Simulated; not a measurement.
Computed with DFT PBE, scalar-relativistic, plane waves, PAW. Cutoff 420 eV, Γ-centred meshes of about 0.25 Å⁻¹ or finer for metals and 0.3 Å⁻¹ for insulators (2π included), Gaussian smearing. No spin polarisation.

Structures of Cd₃Se₂, relaxed with PBE:

A. Space group P4/nmm (No. 129), tetragonal, a = 4.007 Å, c = 15.598 Å. Around Cd on its first site lie 1 Se at 2.78 Å and 4 Cd at 2.99 Å; Cd on its second site is surrounded by 5 Se at 2.81–2.85 Å; Cd on its third site has 5 Se at 2.83–2.91 Å and 1 Se at 3.09 Å; Se on its first site is surrounded by 6 Cd at 2.81–2.91 Å; 1 more site not described.

B. Space group P-3m1 (No. 164), trigonal, a = 4.091 Å, c = 9.285 Å. Around Cd on a site of symmetry 3m lie 1 Cd at 2.70 Å, 3 Se at 2.87 Å and 1 Cd at 3.29 Å; Cd on a site of symmetry -3m is surrounded by 6 Se at 2.89 Å and 2 Cd at 3.29 Å; Se is surrounded by 6 Cd at 2.87–2.89 Å.

C. Space group P6_3/mmc (No. 194), hexagonal, a = 4.079 Å, c = 18.433 Å. Cd on a site of symmetry 3m is surrounded by 1 Cd at 2.71 Å and 3 Se at 2.85 Å; Cd on a site of symmetry -3m has 6 Se at 2.88 Å; Se is surrounded by 6 Cd at 2.85–2.88 Å.

With PBE the energies per atom relative to A are: B +14 meV, C −17 meV.

Question: Does r2SCAN, as single points on these cells at 500 eV, keep the order?

Answer: Two of them come within 10 meV/atom on cells that aren't relaxed at this level, so their order isn't resolved.

| cell | group | coarse PBE screen (meV/atom, to 10) | PBE, fine mesh (meV/atom) | r2SCAN at the PBE cell (meV/atom) | r2SCAN pressure (GPa) | gap PBE (eV) | gap r2SCAN (eV) |
| --- | --- | --- | --- | --- | --- | --- | --- |
| A | P4/nmm | 0 | 0 | 0 | -1.8 | 0.00 | 0.00 |
| B | P-3m1 | -10 | 14 | 10 | -1.6 | 0.00 | 0.33 |
| C | P6_3/mmc | -30 | -17 | -26 | -1.6 | 0.10 | 0.50 |

Energies count from A, gaps are read on the mesh, and pressure is positive in compression.

The k mesh leaves some 4 meV/atom of noise in the energy of each metallic cell. Kohn–Sham gaps at this level usually fall short of measured ones. The zero gap of P-3m1 may come from the functional, which often closes small gaps, or the cell may be a true semimetal. Small gaps are read on the mesh alone, and bands can cross between its points. With atoms moved at random, C came back. A and B had no clear such test and can be saddle points.

Wall times, where recorded: r2SCAN single point (3 runs, 5 to 10 atoms), 68 s to 2.1 min each on one thread; PBE cell relaxation (3 runs, 5 to 10 atoms), 1.9 to 7.8 min each on one thread; PBE phonon run, 19 min on 3 threads. They ran on Arm Neoverse V1. Launch command of the longest: `dft run input.yaml --threads 3 --pin off --max-ram 7680MiB --backend cpu --events-out ev --progress --plain --runs-dir out`. Each time covers all that its run computed. The hosts were shared with other jobs. The program was a development build.
